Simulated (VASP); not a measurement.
VASP 6.6.1 run: K₂S

INCAR

```
ISMEAR = 1
LCHARG = .FALSE.
IBRION = -1
PREC = Accurate
NBANDS = 19
LASPH = .TRUE.
EDIFF = 1E-7
SIGMA = 0.2
ENCUT = 520
NSW = 0
NELM = 120
LREAL = .FALSE.
ISIF = 2
GGA = PE
LWAVE = .FALSE.
```

KPOINTS

```
KPOINTS created by Atomic Simulation Environment
0
Gamma
4 4 4
0 0 0
```

POSCAR

```
S  K
 1.0000000000000000
     0.0000000000000000    3.7027568515999998    3.7397844200999999
     3.7027568515999998    0.0000000000000000    3.7397844200999999
     3.7027568515999998    3.7027568515999998    0.0000000000000000
 S   K
   1   2
Cartesian
  0.0000000000000000  0.0000000000000000  0.0000000000000000
  1.8513784257999997  1.8513784257999997  1.8698922100499997
  5.5541352773999986  5.5541352773999986  5.6096766301500001
```

The recommended PBE PAW datasets give the neutral cell 24 valence electrons.

Command

```
mpirun -np 1 vasp_std
```

OSZICAR

```
N       E                     dE             d eps       ncg     rms          rms(c)
DAV:   1     0.157958748235E+03    0.15796E+03   -0.11137E+04   494   0.109E+03
DAV:   2     0.170557920684E+01   -0.15625E+03   -0.15244E+03   534   0.306E+02
DAV:   3    -0.105110463362E+02   -0.12217E+02   -0.12195E+02   881   0.673E+01
DAV:   4    -0.108310719569E+02   -0.32003E+00   -0.31954E+00   716   0.102E+01
DAV:   5    -0.108464581579E+02   -0.15386E-01   -0.15385E-01   782   0.139E+00    0.520E+00
DAV:   6    -0.946784578768E+01    0.13786E+01   -0.37456E+00   673   0.729E+00    0.469E+00
DAV:   7    -0.938525044364E+01    0.82595E-01   -0.97593E-01   649   0.314E+00    0.346E+00
DAV:   8    -0.941313814302E+01   -0.27888E-01   -0.27507E-01   545   0.199E+00    0.104E+00
DAV:   9    -0.939668914458E+01    0.16449E-01   -0.92012E-02   559   0.864E-01    0.578E-01
DAV:  10    -0.940272374596E+01   -0.60346E-02   -0.10696E-02   548   0.390E-01    0.160E-01
DAV:  11    -0.940226074570E+01    0.46300E-03   -0.50354E-03   590   0.218E-01    0.116E-01
DAV:  12    -0.940259658794E+01   -0.33584E-03   -0.21836E-03   551   0.135E-01    0.102E-01
DAV:  13    -0.940256255194E+01    0.34036E-04   -0.88012E-04   584   0.906E-02    0.233E-02
DAV:  14    -0.940256509441E+01   -0.25425E-05   -0.26754E-05   617   0.247E-02    0.105E-02
DAV:  15    -0.940256521346E+01   -0.11905E-06   -0.45543E-06   508   0.668E-03    0.289E-03
DAV:  16    -0.940256545519E+01   -0.24173E-06   -0.54745E-07   606   0.279E-03    0.123E-03
DAV:  17    -0.940256554887E+01   -0.93674E-07   -0.25532E-07   462   0.197E-03
   1 F= -.94025655E+01 E0= -.94107646E+01  d E =0.245973E-01
```

From OUTCAR

```
k-points           NKPTS =     13   k-points in BZ     NKDIM =     13   number of bands    NBANDS=     19

   NELECT =      24.0000    total number of electrons

   dimension x,y,z NGX =    40 NGY =   40 NGZ =   40
   dimension x,y,z NGXF=    80 NGYF=   80 NGZF=   80

  energy-cutoff  :      520.00
  volume of cell :      102.55
      direct lattice vectors                 reciprocal lattice vectors
     0.000000000  3.702756852  3.739784420    -0.135034522  0.135034522  0.133697546
     3.702756852  0.000000000  3.739784420     0.135034522 -0.135034522  0.133697546
     3.702756852  3.702756852  0.000000000     0.135034522  0.135034522 -0.133697546

 k-points in reciprocal lattice and weights: KPOINTS created by Atomic Simulation Env
   0.00000000  0.00000000  0.00000000       0.016
   0.25000000 -0.00000000  0.00000000       0.125
   0.50000000 -0.00000000  0.00000000       0.062
   0.25000000  0.25000000  0.00000000       0.031
   0.50000000  0.25000000  0.00000000       0.125
  -0.25000000  0.25000000  0.00000000       0.062
   0.50000000  0.50000000  0.00000000       0.016
   0.25000000  0.00000000  0.25000000       0.062
   ...

 E-fermi :  -0.2744

 k-point     1 :       0.0000    0.0000    0.0000
  band No.  band energies     occupation
      1     -29.6213      2.00000
      2     -29.5422      2.00000
      3     -13.2195      2.00000
      4     -13.2195      2.00000
      5     -13.1970      2.00000
      6     -12.9855      2.00000
      7     -12.9789      2.00000
      8     -12.9789      2.00000
      9      -9.9891      2.00000
     10      -0.5729      2.05597
     11      -0.5661      2.05892
     12      -0.5661      2.05892
     13       1.9733     -0.00000
     14       5.0621      0.00000
     15       5.0998      0.00000
     16       6.9831      0.00000
     17       7.0914      0.00000
     18       7.0914      0.00000
     19       7.9622      0.00000

 k-point     2 :       0.2500   -0.0000    0.0000
  band No.  band energies     occupation
      1     -29.6092      2.00000
      2     -29.5534      2.00000
      3     -13.2037      2.00000
      4     -13.1881      2.00000
      5     -13.1733      2.00000
      6     -13.0596      2.00000
      7     -13.0195      2.00000
      8     -13.0179      2.00000
      9      -9.8902      2.00000
     10      -0.8603      2.00028
     11      -0.5110      2.07035
     12      -0.5028      2.06854
     13       3.0200     -0.00000
     14       5.1640      0.00000
     15       5.2048      0.00000
     16       6.0523      0.00000
     17       7.1188      0.00000
     18       7.2747      0.00000
     19       7.2825      0.00000

 k-point     3 :       0.5000   -0.0000    0.0000
  band No.  band energies     occupation
      1     -29.5809      2.00000
      2     -29.5808      2.00000
      3     -13.1999      2.00000
      4     -13.1239      2.00000
      5     -13.1113      2.00000
      6     -13.1054      2.00000
      7     -13.1023      2.00000
      8     -13.0968      2.00000
      9      -9.7988      2.00000
     10      -0.9943      2.00000
     11      -0.4511      2.01680
     12      -0.4388      1.99087
     13       4.3166      0.00000
     14       4.5887      0.00000
     15       5.3975      0.00000
     16       5.4446      0.00000
     17       7.1839      0.00000
     18       7.2189      0.00000
     19       7.3368      0.00000

 ...

  Total        0.2035206      0.2035206      0.0622704      0.0000000     -0.0000000      0.0000000
  in kB        3.1797422      3.1797422      0.9728938      0.0000000     -0.0000000      0.0000000
  external PRESSURE =       2.4441261 kB  Pullay stress =       0.0000000 kB

 POSITION                                       TOTAL-FORCE (eV/Angst)
 -----------------------------------------------------------------------------------
      0.00000      0.00000      0.00000        -0.000000      0.000000      0.000000
      1.85138      1.85138      1.86989        -0.000000     -0.000000      0.000000
      5.55414      5.55414      5.60968         0.000000      0.000000     -0.000000
 -----------------------------------------------------------------------------------
    total drift:                               -0.000000     -0.000000      0.000000

  FREE ENERGIE OF THE ION-ELECTRON SYSTEM (eV)
  ---------------------------------------------------
  free  energy   TOTEN  =        -9.4025655489 eV

  energy  without entropy=       -9.4271628268  energy(sigma->0) =       -9.41076464
```

It converged. Results: gap between bands v and c on the k mesh 2.35 eV; least direct gap on the k mesh 2.54 eV; pressure 0.2 GPa. Band v is the last that the valence electrons fill when counted band by band, and c is the next.

On sound settings PBE gives a gap of 2.35 eV on its mesh and a pressure of 0.3 GPa for the intended cell.

The run took about 34 s on one core of a shared host (Intel Xeon Platinum 8488C) and held 0.24 GiB at most.
